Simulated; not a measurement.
Relaxed sheet of GaP (a trial structure of the honeycomb type), cell area A = 13.046 Å²:

```
Ga P
1.0
     3.88126    0.00000    0.00000
    -1.94063    3.36127    0.00000
     0.00000    0.00000   28.00000
Ga P
1 1
Cartesian
  0.0000 2.2408 14.1976
  1.9406 1.1204 13.8024
```

Computed with an electronic-structure code, DFT PBE+D3(BJ), scalar-relativistic, plane waves, PAW. Plane waves to 420 eV, a k mesh through Γ of 12×12×1 on the computed 2-atom cell and Gaussian smearing (0.02 eV); no spin polarisation. No periodic images along c.

Under biaxial strain, atoms relaxed, stress positive in compression; ΔE is the free energy at this smearing, of which the stress is the derivative:

| strain (%) | σxx (N/m) | σyy (N/m) | ΔE (meV/cell) | thickness (Å) |
| --- | --- | --- | --- | --- |
| -2 | 1.795 | 1.795 | 28.37 | 0.475 |
| +2 | -1.613 | -1.613 | 27.05 | 0.336 |

Q: Which in-plane elastic constants follow from the stresses?

A: With εxx = εyy = ε the tension along x is (C11 + C12)ε. The central difference gives C11 + C12 = (1.795 − (-1.613))/0.04 = 85.2 N/m and C22 + C12 = 85.2 N/m. The layer modulus for a change of area, (C11 + C22 + 2C12)/4, is 42.6 N/m.

Q: Do the energies agree?

A: The second difference [ΔE(−ε) + ΔE(+ε)]/(A·ε²) = (28.37 + 27.05) meV/(13.046 Å² × 0.0004) × 16.02 N/m per eV/Å² = 170.1 N/m should equal C11 + C22 + 2C12 = 170.4 N/m; they differ by 0.2 %, so the two routes agree. The stress in compression and in tension differ in size because of the third-order constants.

Q: The unstrained thickness between the outer atoms is 0.395 Å. How does it respond?

A: d ln t/dε = (0.336 − 0.475)/(0.395 × 0.04) = -8.80: the sheet thins as it is stretched, as its bonds turn towards the plane.

Q: The gap on the k mesh is 2.097 eV at −2 %, 1.756 eV unstrained and 1.194 eV at +2 %. What is its slope?

A: On the stretched side -281 meV a percent, on the compressed side -170 meV a percent. The slopes differ in sign or size, which suggests that different band extrema set the gap on the two sides.

The sheet resists biaxial strain with a layer modulus of 42.6 N/m, and it does so mainly by changing its Ga–P bond lengths. Flattening at fixed bond length would reduce the thickness far more than the calculated fall from 0.475 to 0.336 Å, so bond rotation relieves only part of the strain. The buckling itself reflects a compromise between the planar preference of threefold Ga and the pyramidal preference of P with its lone pair; stretching shifts the balance towards planar, sp²-like bonding.

The gap narrows throughout from compression to tension, probably because longer bonds weaken the orbital overlap and lower an antibonding conduction state with Ga s character. The unequal slopes are compatible with a change of band extremum, but also with a nonlinear shift of the same pair of edges, since rehybridisation accompanies the stretching. Equal biaxial strain fixes only the sum of C11 and C12, leaving the shear stiffness, and with it the sheet's elastic stability, undetermined.

Wall times with 2 atoms in the input, where recorded: PBE+D3(BJ) relaxation (5 runs), 50 to 62 s each; PBE+D3(BJ) cell relaxation, 73 s. They ran on one thread of Arm Neoverse V1. Launch command: `dft run input.yaml --threads 1 --pin off --max-ram 2560MiB --backend cpu --events-out ev --progress --plain --runs-dir out`. Each time covers all that its run computed. The hosts were shared, and the program was a development build.
